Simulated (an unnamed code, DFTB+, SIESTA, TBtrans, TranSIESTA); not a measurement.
**Transport through diisocyanobenzene between two C chains (relaxed at zero bias, lead layers held)**

A study of how the conductance of diisocyanobenzene between two C chains (relaxed at zero bias, lead layers held) changes with the level of theory. The current runs along the third cell vector; the first and last atoms are layers of the leads.

Main program and level: SIESTA 5.4.2, the unnamed code, TranSIESTA 5.4.2, TBtrans 5.4.2 and DFTB+ 25.1 with libNEGF; PBE, numerical atomic orbitals (DZP), PseudoDojo norm-conserving files converted to PSML; other levels are named step by step, in the first sound run; inputs show where later runs differ.

This is a report of a sequence of runs, with most program output left out.

### Step 1. Set-up

The cell holds 30 atoms: 24 C, 2 N and 4 H. Cell: a = 10.816 Å, b = 9.000 Å, c = 29.996 Å, α = 90.0°, β = 90.0°, γ = 90.0°. Regions: left electrode layer, 6 atoms (6 C); scattering region, 18 atoms (12 C, 2 N and 4 H); right electrode layer, 6 atoms (6 C). Vacuum lies along a and b. The structure's axis is c.

### Step 2. Relaxing the channel

The cell was put together by a script, and a conductance hangs on how the channel binds, so the channel relaxes first, in a cell of fixed length. The input lists the atoms that are held; the electrode layers are among them, since they must match the electrode run.

RELAX.fdf reads:

```
SystemLabel RELAX
NumberOfAtoms 30
NumberOfSpecies 3
%block ChemicalSpeciesLabel
  1 6 C
  2 7 N
  3 1 H
%endblock ChemicalSpeciesLabel
LatticeConstant 1.0 Ang
%block LatticeVectors
  10.816016 0.000000 0.000000
  0.000000 9.000000 0.000000
  0.000000 0.000000 29.995723
%endblock LatticeVectors
AtomicCoordinatesFormat Ang
%block AtomicCoordinatesAndAtomicSpecies
  5.408008 4.500000 0.640000 1
  5.408008 4.500000 1.920000 1
  5.408008 4.500000 3.200000 1
  5.408008 4.500000 4.480000 1
  5.408008 4.500000 5.760000 1
  5.408008 4.500000 7.040000 1
  5.408008 4.500000 8.320000 1
  5.408008 4.500000 9.600000 1
  5.408008 4.499999 11.060000 1
  5.408008 4.499999 12.231783 2
  5.408009 4.500000 13.620056 1
  3.250004 4.499994 13.751431 3
  7.566016 4.500007 13.751431 3
  6.627685 4.500000 14.300323 1
  4.188334 4.500000 14.300325 1
  6.627686 4.499995 15.695400 1
  4.188334 4.500001 15.695402 1
  7.566014 4.499995 16.244295 3
  3.250006 4.500005 16.244298 3
  5.408011 4.499996 16.375668 1
  5.408012 4.499998 17.763941 2
  5.408010 4.499999 18.935723 1
  5.408008 4.500000 20.395723 1
  5.408008 4.500000 21.675723 1
  5.408008 4.500000 22.955723 1
  5.408008 4.500000 24.235723 1
  5.408008 4.500000 25.515723 1
  5.408008 4.500000 26.795723 1
  5.408008 4.500000 28.075723 1
  5.408008 4.500000 29.355723 1
%endblock AtomicCoordinatesAndAtomicSpecies
XC.Functional GGA
XC.Authors PBE
PAO.BasisSize DZP
PAO.EnergyShift 0.01 Ry
PAO.SplitNorm 0.15
Mesh.Cutoff 300 Ry
ElectronicTemperature 800 K
Spin non-polarized
MaxSCFIterations 100
SCF.MustConverge false
SCF.DM.Tolerance 0.0002
SCF.H.Tolerance 0.002 eV
SCF.Mixer.Method Pulay
SCF.Mixer.Weight 0.1
SCF.Mixer.History 10
WriteMullikenPop 1
%block kgrid.MonkhorstPack
  1 0 0 0.0
  0 1 0 0.0
  0 0 4 0.0
%endblock kgrid.MonkhorstPack
MD.TypeOfRun Broyden
MD.Steps 40
MD.MaxForceTol 0.05 eV/Ang
MD.MaxDispl 0.15 Ang
Geometry.Must.Converge false
WriteForces true
WriteMDXmol true
%block Geometry.Constraints
  atom [1 -- 6]
  atom [25 -- 30]
%endblock Geometry.Constraints
```

Launch:

```sh
$ OMP_NUM_THREADS=1 mpirun -n 2 siesta RELAX.fdf > relax.out
```

The steps of the relaxation:

```csv
step,energy less that of the first step (eV)
1,0.0000
2,6.8590
3,-0.8502
4,-1.2899
5,-1.2920
6,-1.5422
7,-1.5430
8,-1.5563
9,-1.5584
10,-1.5594
11,-1.5595
```

The atoms that moved most (Å):

```csv
atom,dx,dy,dz,length
C22,0.000,0.000,0.084,0.084
C9,0.000,0.000,-0.084,0.084
C20,0.000,0.000,0.062,0.062
C11,0.000,0.000,-0.062,0.062
C23,0.000,0.000,-0.060,0.060
C8,0.000,0.000,0.060,0.060
H13,0.031,0.000,-0.016,0.034
H12,-0.031,0.000,-0.016,0.034
```

Numbers from this step:

- free energy: -4529.8400 eV
- Fermi energy: -4.379 eV
- orbitals: 358
- largest force component on a free atom: 0.02085 eV/Å
- geometry steps: 12

The path lists 11 of the run's 12 geometries; the energy of the last one is missing from the table. From the first geometry to the last the energy changes by -1.56 eV.

### Step 3. The same cell by plane waves

This step: PBE, plane waves with PAW; transmission by layers (unnamed code).

Plane waves have no basis tied to the atoms, so this run checks the orbital bases from outside. It uses PAW potentials and a periodic cell whose end atoms stand for the leads. Level: PBE, plane waves with PAW; transmission by layers.

input.yaml reads:

```yaml
crystal:
  lattice:
    - [10.8160157556, 0.0, 0.0]
    - [0.0, 9.0, 0.0]
    - [0.0, 0.0, 29.9957231111]
  atoms:
    - { symbol: C, position: [0.5000000114, 0.5000000001, 0.0213363751] }
    - { symbol: C, position: [0.5000000114, 0.5000000001, 0.0640091253] }
    - { symbol: C, position: [0.5000000114, 0.5000000001, 0.1066818756] }
    - { symbol: C, position: [0.5000000114, 0.5000000001, 0.1493546258] }
    - { symbol: C, position: [0.5000000114, 0.5000000001, 0.192027376] }
    - { symbol: C, position: [0.5000000114, 0.5000000001, 0.2347001262] }
    - { symbol: C, position: [0.5000000111, 0.4999999893, 0.2784941877] }
    - { symbol: C, position: [0.5000000089, 0.4999999758, 0.3220587566] }
    - { symbol: C, position: [0.5000000299, 0.4999999333, 0.3659230415] }
    - { symbol: "N", position: [0.5000000144, 0.4999999309, 0.4067910066] }
    - { symbol: C, position: [0.5000001207, 0.4999999311, 0.4519980295] }
    - { symbol: H, position: [0.2976505998, 0.499999568, 0.4579241321] }
    - { symbol: H, position: [0.7023497089, 0.5000005608, 0.4579240817] }
    - { symbol: C, position: [0.6140460658, 0.5000000441, 0.4766736388] }
    - { symbol: C, position: [0.3859542531, 0.4999998326, 0.4766736838] }
    - { symbol: C, position: [0.6140460502, 0.4999996588, 0.5233264142] }
    - { symbol: C, position: [0.3859543632, 0.5000000193, 0.5233264605] }
    - { symbol: H, position: [0.7023496874, 0.4999994579, 0.5420759225] }
    - { symbol: H, position: [0.2976507752, 0.5000004124, 0.542076002] }
    - { symbol: C, position: [0.5000002458, 0.4999997549, 0.5480021456] }
    - { symbol: "N", position: [0.5000003715, 0.4999997472, 0.5932077688] }
    - { symbol: C, position: [0.5000001593, 0.4999998689, 0.6340787771] }
    - { symbol: C, position: [0.5000000406, 0.4999999763, 0.6779404339] }
    - { symbol: C, position: [0.5000000199, 0.4999999976, 0.7215059278] }
    - { symbol: C, position: [0.5000000114, 0.5000000001, 0.7652998702] }
    - { symbol: C, position: [0.5000000114, 0.5000000001, 0.8079726204] }
    - { symbol: C, position: [0.5000000114, 0.5000000001, 0.8506453707] }
    - { symbol: C, position: [0.5000000114, 0.5000000001, 0.8933181209] }
    - { symbol: C, position: [0.5000000114, 0.5000000001, 0.9359908711] }
    - { symbol: C, position: [0.5000000114, 0.5000000001, 0.9786636214] }
kpoints:
  mp_grid: { grid: [1, 1, 3] }
hamiltonian:
  xc: pbe
scf:
  occupations: { method: fermi_dirac, width: 0.05 }
output:
  transmission:
    leads: [[0, 1]]
    e_range: [-2.0, 2.0]
    de: 0.05
    kmesh: [1, 1]
    reduced_basis: true
  write_potential: true
  write_density: true
  volumetric_format: npy
```

Launch:

```sh
$ dft run input.yaml --threads 2 --pin off --max-ram 4096MiB --backend cpu --events-out ev --progress --plain --runs-dir out
```

Wall time 35 min (2 threads); peak memory 3.5 GiB.

Numbers from this step:

- free energy: -6834.6423 eV
- transmission at the Fermi level: 0.6104

One spin. Transmission against energy, zero at the Fermi level:

energy (eV), transmission and a bar from the least value:
```
   -2.000      0.843 ##############################
   -1.800      0.743 ####################
   -1.600      0.658 ###########
   -1.400      0.597 #####
   -1.200      0.562 #
   -1.000      0.547 
   -0.800      0.549 
   -0.600      0.561 #
   -0.400      0.579 ###
   -0.200      0.596 #####
    0.000      0.610 ######
    0.200      0.620 #######
    0.400      0.625 ########
    0.600      0.629 ########
    0.800      0.634 #########
    1.000      0.643 ##########
    1.200      0.659 ###########
    1.400      0.684 ##############
    1.600      0.720 ##################
    1.800      0.767 ######################
    2.000      0.823 ############################
```

One spin. The open channels of the lead stays at 2 for energy from -2 to 2 eV.

The transmission at the Fermi level is 0.610.

### Step 4. Bulk run of the lead

This step: PBE, numerical atomic orbitals (DZP), PseudoDojo norm-conserving files converted to PSML; periodic bulk run (SIESTA 5.4.2).

System of this step: principal layer of the lead. The cell holds 6 atoms: 6 C. Its edges and angles: a = 10.816 Å, b = 9.000 Å, c = 7.680 Å, α = 90.0°, β = 90.0°, γ = 90.0°. Vacuum lies along a and b. The structure's axis is c.

First the electrode alone: a periodic run of one principal layer, saved for the self-energies. Its Fermi level is the reference for all that follows.

ELEC.fdf reads:

```
SystemLabel ELEC
NumberOfAtoms 6
NumberOfSpecies 3
%block ChemicalSpeciesLabel
  1 6 C
  2 7 N
  3 1 H
%endblock ChemicalSpeciesLabel
LatticeConstant 1.0 Ang
%block LatticeVectors
  10.816016 0.000000 0.000000
  0.000000 9.000000 0.000000
  0.000000 0.000000 7.680000
%endblock LatticeVectors
AtomicCoordinatesFormat Ang
%block AtomicCoordinatesAndAtomicSpecies
  5.408008 4.500000 0.640000 1
  5.408008 4.500000 1.920000 1
  5.408008 4.500000 3.200000 1
  5.408008 4.500000 4.480000 1
  5.408008 4.500000 5.760000 1
  5.408008 4.500000 7.040000 1
%endblock AtomicCoordinatesAndAtomicSpecies
XC.Functional GGA
XC.Authors PBE
PAO.BasisSize DZP
PAO.EnergyShift 0.01 Ry
PAO.SplitNorm 0.15
Mesh.Cutoff 300 Ry
ElectronicTemperature 300 K
Spin non-polarized
MaxSCFIterations 200
SCF.MustConverge true
SCF.DM.Tolerance 0.0001
SCF.H.Tolerance 0.001 eV
SCF.Mixer.Method Pulay
SCF.Mixer.Weight 0.1
SCF.Mixer.History 10
WriteMullikenPop 1
%block kgrid.MonkhorstPack
  1 0 0 0.0
  0 1 0 0.0
  0 0 40 0.0
%endblock kgrid.MonkhorstPack
Diag.ParallelOverK true
TS.HS.Save true
TS.DE.Save true
```

Launch:

```sh
$ OMP_NUM_THREADS=1 mpirun -n 2 siesta ELEC.fdf > dzp.lead.out
```

This step gave:

```
free energy                                    : -974.2670 eV
Fermi energy                                   : -4.834 eV
orbitals                                       : 78
largest coupling past the next principal layer : 0 eV
```

SIESTA lists orbital radii in bohr. The longest on the lead's atoms, 5.44 bohr, is 2.88 Å, so two such orbitals overlap up to 5.75 Å; the nearest atoms of layers two apart are 8.96 Å apart. The projectors of the pseudopotentials let the Hamiltonian reach a little farther than the overlap.

A principal layer may touch only the next one. The stored Hamiltonian has no element past the next layer.

### Step 5. The junction at zero bias, case PBE, DZP

This step: PBE, numerical atomic orbitals (DZP), PseudoDojo norm-conserving files converted to PSML; open system by non-equilibrium Green functions (TranSIESTA 5.4.2).

System of this step: diisocyanobenzene between two C chains as built, then relaxed. The cell holds 30 atoms: 24 C, 2 N and 4 H. Its edges and angles: a = 10.816 Å, b = 9.000 Å, c = 29.996 Å, α = 90.0°, β = 90.0°, γ = 90.0°. Regions: left electrode layer, 6 atoms (6 C); scattering region, 18 atoms (12 C, 2 N and 4 H); right electrode layer, 6 atoms (6 C). Vacuum lies along a and b. The structure's axis is c.

Now the junction itself. A periodic cycle gives a start, then the density is found from Green functions with open boundaries, summed on a complex contour that starts below the deepest valence shell.

DEV.fdf reads:

```
SystemLabel DEV
NumberOfAtoms 30
NumberOfSpecies 3
%block ChemicalSpeciesLabel
  1 6 C
  2 7 N
  3 1 H
%endblock ChemicalSpeciesLabel
LatticeConstant 1.0 Ang
%block LatticeVectors
  10.816016 0.000000 0.000000
  0.000000 9.000000 0.000000
  0.000000 0.000000 29.995723
%endblock LatticeVectors
AtomicCoordinatesFormat Ang
%block AtomicCoordinatesAndAtomicSpecies
  5.408008 4.500000 0.640000 1
  5.408008 4.500000 1.920000 1
  5.408008 4.500000 3.200000 1
  5.408008 4.500000 4.480000 1
  5.408008 4.500000 5.760000 1
  5.408008 4.500000 7.040000 1
  5.408008 4.500000 8.353635 1
  5.408008 4.500000 9.660385 1
  5.408008 4.499999 10.976126 1
  5.408008 4.499999 12.201990 2
  5.408009 4.499999 13.558008 1
  3.219394 4.499996 13.735765 3
  7.596626 4.500005 13.735764 3
  6.641532 4.500000 14.298170 1
  4.174487 4.499998 14.298172 1
  6.641532 4.499997 15.697554 1
  4.174488 4.500000 15.697556 1
  7.596625 4.499995 16.259959 3
  3.219395 4.500004 16.259962 3
  5.408011 4.499998 16.437721 1
  5.408012 4.499998 17.793696 2
  5.408010 4.499999 19.019651 1
  5.408008 4.500000 20.335314 1
  5.408008 4.500000 21.642092 1
  5.408008 4.500000 22.955723 1
  5.408008 4.500000 24.235723 1
  5.408008 4.500000 25.515723 1
  5.408008 4.500000 26.795723 1
  5.408008 4.500000 28.075723 1
  5.408008 4.500000 29.355723 1
%endblock AtomicCoordinatesAndAtomicSpecies
XC.Functional GGA
XC.Authors PBE
PAO.BasisSize DZP
PAO.EnergyShift 0.01 Ry
PAO.SplitNorm 0.15
Mesh.Cutoff 300 Ry
ElectronicTemperature 300 K
Spin non-polarized
MaxSCFIterations 200
SCF.MustConverge true
SCF.DM.Tolerance 0.002
SCF.H.Tolerance 0.03 eV
TS.SCF.DM.Tolerance 0.0001
TS.SCF.H.Tolerance 2.205e-04 Ry
SCF.Mixer.Method Pulay
SCF.Mixer.Weight 0.1
SCF.Mixer.History 10
WriteMullikenPop 1
%block kgrid.MonkhorstPack
  1 0 0 0.0
  0 1 0 0.0
  0 0 6 0.0
%endblock kgrid.MonkhorstPack
%block TS.Elecs
  Left
  Right
%endblock TS.Elecs
%block TS.Elec.Left
  HS ELEC.TSHS
  DM-init bulk
  chemical-potential Left
  semi-inf-direction -A3
  electrode-position 1
  bulk true
  Eta 0.0001 eV
  Out-of-core true
  tbt.Out-of-core false
%endblock TS.Elec.Left
%block TS.Elec.Right
  HS ELEC.TSHS
  DM-init bulk
  chemical-potential Right
  semi-inf-direction +A3
  electrode-position end -1
  bulk true
  Eta 0.0001 eV
  Out-of-core true
  tbt.Out-of-core false
%endblock TS.Elec.Right
%block TS.ChemPots
  Left
  Right
%endblock TS.ChemPots
%block TS.ChemPot.Left
  mu V/2
  contour.eq
    begin
      C-Left
      T-Left
    end
%endblock TS.ChemPot.Left
%block TS.Contour.C-Left
  part circle
  from -40.0 eV + V/2 to -10 kT + V/2
  points 25
  method g-legendre
%endblock TS.Contour.C-Left
%block TS.Contour.T-Left
  part tail
  from prev to inf
  points 10
  method g-fermi
%endblock TS.Contour.T-Left
%block TS.ChemPot.Right
  mu -V/2
  contour.eq
    begin
      C-Right
      T-Right
    end
%endblock TS.ChemPot.Right
%block TS.Contour.C-Right
  part circle
  from -40.0 eV - V/2 to -10 kT - V/2
  points 25
  method g-legendre
%endblock TS.Contour.C-Right
%block TS.Contour.T-Right
  part tail
  from prev to inf
  points 10
  method g-fermi
%endblock TS.Contour.T-Right
TS.Elecs.Neglect.Principal true
TS.Contours.Eq.Pole 2.5 eV
%block TS.Contours.nEq
  neq
%endblock TS.Contours.nEq
%block TS.Contour.nEq.neq
  part line
  from -|V|/2 - 5 kT to |V|/2 + 5 kT
  delta 0.02 eV
  method mid-rule
%endblock TS.Contour.nEq.neq
SaveElectrostaticPotential true
DM.UseSaveDM true
SolutionMethod transiesta
TS.Voltage 0 eV
TS.SCF.dQ.Converge false
TS.Contours.nEq.Eta 0.005 eV
```

Launch:

```sh
$ OMP_NUM_THREADS=1 mpirun -n 2 siesta DEV.fdf > dzp.scf0.out
```

This step gave:

| Property | Result |
| --- | --- |
| orbitals | 358 |
| excess charge of the open region | -0.0806 e |

The open region is not held to a fixed charge; it ends 0.081 electron under neutrality, which can shift levels.

### Step 6. T(E) at 0 V, case PBE, DZP

This step: PBE, numerical atomic orbitals (DZP), PseudoDojo norm-conserving files converted to PSML; open system by non-equilibrium Green functions (TBtrans 5.4.2).

T(E) comes from the Green function of the saved Hamiltonian with both leads attached, energy by energy.

TBT.fdf reads:

```
TS.Voltage 0 eV
%block TBT.k
  1 0 0 0.0
  0 1 0 0.0
  0 0 1 0.0
%endblock TBT.k
%block TBT.Contour.line
  from -2.0125 eV to 2.0125 eV
  delta 0.025 eV
  method mid-rule
%endblock TBT.Contour.line
TBT.T.Bulk true
TBT.DOS.Gf true
TBT.T.Eig 3
TBT.Elecs.Eta 0.0001 eV
TBT.DOS.A true
TBT.Current.Orb true
%include DEV.fdf
```

Launch:

```sh
$ OMP_NUM_THREADS=1 mpirun -n 2 tbtrans TBT.fdf > dzp.tbt0.out
```

This step gave:

```yaml
transmission_at_the_fermi_level: 0.5904
open_channels_of_the_lead: 2.000
conductance: 0.5904 G₀
thermopower: -0.6077 μV/K
```

One spin. Transmission against energy, zero at the Fermi level:

```csv
energy (eV),transmission
-2.000,0.821
-1.800,0.749
-1.600,0.689
-1.400,0.643
-1.200,0.610
-1.000,0.589
-0.800,0.577
-0.600,0.573
-0.400,0.575
-0.200,0.581
0.000,0.590
0.200,0.601
0.400,0.612
0.600,0.624
0.800,0.636
1.000,0.650
1.200,0.667
1.400,0.688
1.600,0.715
1.800,0.750
2.000,0.793
```

Mulliken DOS an atom, one spin over height of the atomic layer and energy from the Fermi level.

Values in states/eV, 22 rows by 12 columns, each cell a mean:
```
0.131 0.046 0.113 0.067 0.020 0.027 0.027 0.020 0.067 0.112 0.046 0.131
0.138 0.045 0.115 0.070 0.018 0.026 0.026 0.018 0.070 0.115 0.045 0.138
0.142 0.046 0.116 0.073 0.016 0.025 0.025 0.017 0.073 0.116 0.046 0.142
0.143 0.048 0.117 0.077 0.015 0.025 0.025 0.015 0.077 0.117 0.048 0.143
0.142 0.052 0.116 0.081 0.014 0.024 0.024 0.014 0.081 0.116 0.052 0.142
0.137 0.058 0.115 0.084 0.014 0.024 0.024 0.014 0.084 0.115 0.058 0.137
0.130 0.065 0.113 0.088 0.013 0.024 0.024 0.013 0.088 0.113 0.065 0.130
0.119 0.074 0.110 0.091 0.013 0.024 0.024 0.013 0.091 0.110 0.074 0.119
0.106 0.085 0.106 0.094 0.012 0.024 0.024 0.012 0.094 0.106 0.085 0.106
0.092 0.096 0.101 0.097 0.012 0.024 0.024 0.012 0.097 0.101 0.096 0.092
0.077 0.108 0.095 0.099 0.012 0.023 0.023 0.012 0.099 0.095 0.108 0.077
0.062 0.121 0.089 0.101 0.012 0.023 0.023 0.012 0.101 0.089 0.121 0.062
0.048 0.133 0.083 0.102 0.011 0.024 0.024 0.011 0.102 0.083 0.133 0.048
0.038 0.145 0.077 0.103 0.012 0.024 0.024 0.012 0.103 0.077 0.145 0.038
0.030 0.155 0.070 0.103 0.012 0.024 0.024 0.012 0.103 0.070 0.155 0.030
0.026 0.165 0.064 0.103 0.012 0.024 0.024 0.012 0.103 0.064 0.165 0.026
0.027 0.173 0.059 0.103 0.013 0.025 0.025 0.013 0.103 0.059 0.173 0.027
0.033 0.179 0.055 0.103 0.014 0.026 0.026 0.014 0.103 0.055 0.179 0.033
0.043 0.182 0.052 0.103 0.015 0.027 0.027 0.015 0.103 0.052 0.182 0.043
0.058 0.183 0.051 0.102 0.017 0.028 0.028 0.017 0.102 0.051 0.183 0.058
0.075 0.182 0.052 0.101 0.020 0.030 0.030 0.020 0.101 0.052 0.182 0.075
0.094 0.178 0.055 0.100 0.022 0.032 0.032 0.022 0.100 0.055 0.178 0.094
```
Columns: height of the atomic layer (Å) from 8.35 to 21.6 (not evenly spaced); rows upwards: energy from the Fermi level (eV) from -2 to 2.

One spin. The open channels of the lead stays at 2.00 for energy from -2 to 2 eV.

One spin; device region. Density of states, device against energy, zero at the Fermi level; read off at these points:

```csv
energy (eV),"density of states, device (states/eV)"
-2.00,1.14
-1.90,1.11
-1.80,1.07
-1.70,1.04
-1.60,1.01
-1.50,0.988
-1.40,0.965
-1.30,0.944
-1.20,0.927
-1.10,0.913
-1.00,0.901
-0.90,0.893
-0.80,0.888
-0.70,0.885
-0.60,0.884
-0.50,0.886
-0.40,0.889
-0.30,0.894
-0.20,0.900
-0.10,0.907
0.00,0.915
0.10,0.923
0.20,0.931
0.30,0.938
0.40,0.945
0.50,0.951
0.60,0.957
0.70,0.961
0.80,0.964
0.90,0.966
1.00,0.967
1.02,0.967
1.10,0.967
1.20,0.965
1.30,0.963
1.40,0.959
1.50,0.955
1.60,0.951
1.70,0.947
1.80,0.942
1.90,0.938
2.00,0.935
```

Table of eigenchannel transmission by energy, zero at the Fermi level:

```csv
energy (eV),channel 1,channel 2
-2.000,0.821,2.4e-4
-1.900,0.784,2.9e-4
-1.800,0.749,3.3e-4
-1.700,0.717,3.8e-4
-1.600,0.688,4.2e-4
-1.500,0.664,4.6e-4
-1.400,0.642,5.1e-4
-1.300,0.624,5.5e-4
-1.200,0.609,6.0e-4
-1.100,0.597,6.4e-4
-1.000,0.588,6.8e-4
-0.900,0.581,7.2e-4
-0.800,0.576,7.7e-4
-0.700,0.573,8.1e-4
-0.600,0.572,8.5e-4
-0.500,0.573,8.9e-4
-0.400,0.574,9.3e-4
-0.300,0.577,9.6e-4
-0.200,0.580,0.00100
-0.100,0.585,0.00103
0.000,0.589,0.00106
0.100,0.594,0.00109
0.200,0.600,0.00112
0.300,0.605,0.00114
0.400,0.611,0.00116
0.500,0.617,0.00117
0.600,0.623,0.00118
0.700,0.629,0.00119
0.800,0.635,0.00119
0.900,0.642,0.00119
1.000,0.649,0.00118
1.100,0.657,0.00118
1.200,0.666,0.00117
1.300,0.676,0.00115
1.400,0.687,0.00114
1.500,0.700,0.00112
1.600,0.714,0.00110
1.700,0.730,0.00108
1.800,0.749,0.00106
1.900,0.770,0.00104
2.000,0.792,0.00102
```

The conductance is 0.590 G0. At the Fermi level one eigenchannel carries it, with T = 0.59. By hand: With G0 = 2e²/h = 77.48 µS, G = 0.590 × 77.48 µS = 45.7 µS, a resistance of 21.9 kΩ. Mott's formula S = −(π²k²T/3e) d ln T/dE has the factor 7.33 µV/K × eV at 300 K; T(−0.05 eV) = 0.5879 and T(+0.05 eV) = 0.5929 give a slope of 0.0831 per eV and S ≈ -0.609 µV/K, against -0.608 from the full integral. The shot noise follows from the channels: F = ΣT(1 − T)/ΣT = 0.243 / 0.590 = 0.41.

(Continued in part 2 of 3.)

[Logs are printed without paths, hosts, clocks, repeated set-up lines and the standing remarks that a program may print on its own settings, such as how far it seeks lower states.]

[Hosts, paths, dates, database ids (printed as entryN), source tags and the programs' standing remarks are cut or masked in the printed files.]
